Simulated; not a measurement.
All numbers below come from an electronic-structure code, DFT PBE, scalar-relativistic, plane waves, PAW. All cells share a 420 eV cutoff and Γ-centred k meshes spaced at most about 0.3 Å⁻¹ (about 0.25 or finer for metals, 2π included). Collinear spin in cells that started with moments and kept them past the coarse steps, no spin elsewhere.

Temperature and zero-point effects are left out. All come from trial cells, and lower structures may exist.

Question: Order these relaxed structures of PdWSe4 by energy, lowest first, with the energy over the lowest of them.
A.

```
Pd W Se
1.0
     0.00000    5.53998    5.53998
     5.53998    0.00000    5.53998
     5.53998    5.53998    0.00000
Pd W Se
1 1 4
Direct
  0.25000 0.25000 0.25000
  0.50000 0.50000 0.50000
  0.86293 0.37902 0.37902
  0.37902 0.86293 0.37902
  0.37902 0.37902 0.86293
  0.37902 0.37902 0.37902
```

B.

```
Pd W Se
1.0
    -3.07565    3.07565    2.97993
     3.07565   -3.07565    2.97993
     3.07565    3.07565   -2.97993
Pd W Se
1 1 4
Cartesian
  0.0000 0.0000 2.9799
  0.0000 0.0000 0.0000
  1.0608 4.1365 1.4900
  -1.0608 2.0148 1.4900
  4.1365 -1.0608 1.4900
  2.0148 1.0608 1.4900
```

C.

```
Pd W Se
1.0
     4.90644    0.00000    0.00000
    -2.45322    4.24910    0.00000
     0.00000    0.00000    7.24332
Pd W Se
1 1 4
Direct
  0.33333 0.66667 0.00000
  0.00000 0.00000 0.00000
  0.66667 0.33333 0.00000
  0.50023 0.00046 0.50000
  0.99954 0.49977 0.50000
  0.50023 0.49977 0.50000
```

Answer: A (0 meV/atom), B (49 meV/atom), C (991 meV/atom). Forms: A F-43m, moments up to 0.6 μB; B I422, no spin; C P-6m2, no spin. Counting Se atoms around Pd and W (those within 1.25 times the shortest such distance or 1.15 times the sum of covalent radii): A has Pd 4, W 4; B has Pd 8, W 8; C has Pd 3, W 3. C holds Se–Se nets (shortest 2.45 Å) (bonds between like non-metal atoms; other contacts aren't counted). Even the lowest lies +0.16 eV/atom against the elements.

No dispersion correction is applied, so the spacing and binding between layers, chains or molecules are poorly described (P-6m2), and this can change margins and order among such cells. These runs have no spin–orbit coupling, which can matter for W. Another magnetic order may lie lower. Cells relaxed within their symmetry can be saddle points. Some types were kept out of the candidates beforehand, so the set may lack a known form.

Cost: 3 of the runs behind this (PBE cell relaxation; inputs of 6 atoms) took 5.9 to 8 min of wall time each, on one thread of Intel Xeon at 2.5 GHz (Skylake/Cascade Lake). Launch command: `dft run input.yaml --threads 1 --pin off --max-ram 2560MiB --backend cpu --events-out ev --progress --plain --runs-dir out`. The hosts were shared with other jobs. The program was a development build.
